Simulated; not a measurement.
Crystal: GePd.

```
Ge Pd
1.0
     3.17167    0.00000    0.00000
     0.00000    3.17167    0.00000
     0.00000    0.00000    3.17167
Ge Pd
1 1
Direct
  0.00000 0.00000 0.00000
  0.50000 0.50000 0.50000
```

The cell was built by a generator and needn't be a form met in nature.

```yaml
Program: an electronic-structure code
Task: relaxation of cell and atoms
Functional: r2SCAN
Dispersion: D3(BJ)
Potentials_or_basis: built-in PAW
Cutoff: "500 eV (not typed: the program's choice for these potentials)"
k_mesh: 8 × 8 × 8
Occupations: fermi-dirac, width 0.05 eV
Spin: no spin polarisation
```

At the start: volume 15.95 Å³/atom.

Where does the relaxation end?

It ends after 5 steps and the volume is 15.25 Å³/atom (-4.4 %); space group Pm-3m (No. 221, to 0.05 Å).

Step by step:
```tsv
step	energy change (eV)	largest force (eV/Å)	volume (Å³)
1	0.0000	0.0000	31.91
2	-0.0155	0.0000	29.55
3	-0.0287	0.0000	30.57
4	-0.0289	0.0000	30.50
5	-0.0274	0.0000	30.50
```

Final structure:
```yaml
crystal:
  lattice:
    - [3.12452, 0.00000, 0.00000]
    - [0.00000, 3.12452, 0.00000]
    - [0.00000, 0.00000, 3.12452]
  atoms:
    - { symbol: Ge, position: [0.00000, 0.00000, 0.00000] }
    - { symbol: Pd, position: [0.50000, 0.50000, 0.50000] }
```

Caveat: the plane-wave basis is chosen anew once the cell has moved, so the energies of steps on either side of that aren't comparable; pairwise dispersion overbinds metals, which lowers pressure and volume; the PAW data sets come from PBE, with cores solved anew for the run's functional, which leaves a small shift of forces and pressure; the dispersion damping was fitted for another functional or another form of the correction.

The r2SCAN+D3(BJ) cell relaxation behind this (2 atoms in its input) took 8.8 s of wall time on 2 threads of Arm Neoverse V1, with a peak memory of 0.33 GiB. The command was `dft run input.yaml --threads 2 --pin off --max-ram 5632MiB --backend cpu --events-out ev --progress --plain --runs-dir out`. The host was shared, so the time is rough. The program was a development build.
